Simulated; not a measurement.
## Two states of Ni3Sb4S4

```
Ni S Sb
1.0
     6.01939   -0.05665   -0.00681
    -0.05665    6.12721   -0.01243
    -0.00681   -0.01243    5.95516
Ni S Sb
3 4 4
Direct
  0.97024 0.98589 0.92420
  0.54544 0.01731 0.48466
  0.51251 0.51043 0.98392
  0.41197 0.40569 0.41939
  0.12648 0.59202 0.93802
  0.93392 0.15971 0.58756
  0.56723 0.88868 0.09831
  0.62447 0.65873 0.59333
  0.88953 0.37052 0.12049
  0.17509 0.85774 0.38429
  0.37009 0.09838 0.83903
```

Level: r2SCAN, with U = 4.9 eV and J = 0.94 eV on Ni d (all-electron-ortho-atomic projectors); 500 eV; 3×3×3 (shifted by 0, 0.5, 0.5 steps) mesh; fermi-dirac occupations (width 0.0138 eV); the program, fixed geometry.

State A: Ni1 up, Ni3 up (collinear spin). State B: Ni1 up, Ni3 down (collinear spin).

Problem. Which state is lower, and how do they differ?

Solution. State A is lower by 4.3 meV an atom at zero smearing. So small a gap isn't resolved on this mesh where a state is a metal.

```csv
state,free energy (meV/atom),largest moment in a small sphere (μB),net moment (μB/cell),gap on mesh (eV),pressure (GPa),largest force (eV/Å)
A,0.0,1.20,1.85,metal,6.3,3.24
B,4.3,1.26,0.29,metal,6.2,3.28
```

Origin: a cell with a point defect, so it need not be a known compound. Caveats: another magnetic order, which this cell may not hold, can open a gap; the k mesh is coarse if the cell is a metal; atoms or cell far from equilibrium.

Of two timed runs behind this (inputs of 11 atoms), the shorter took 80 s of wall time and the longer 2.1 min, on 2 threads (processor not recorded). The program was a development build.
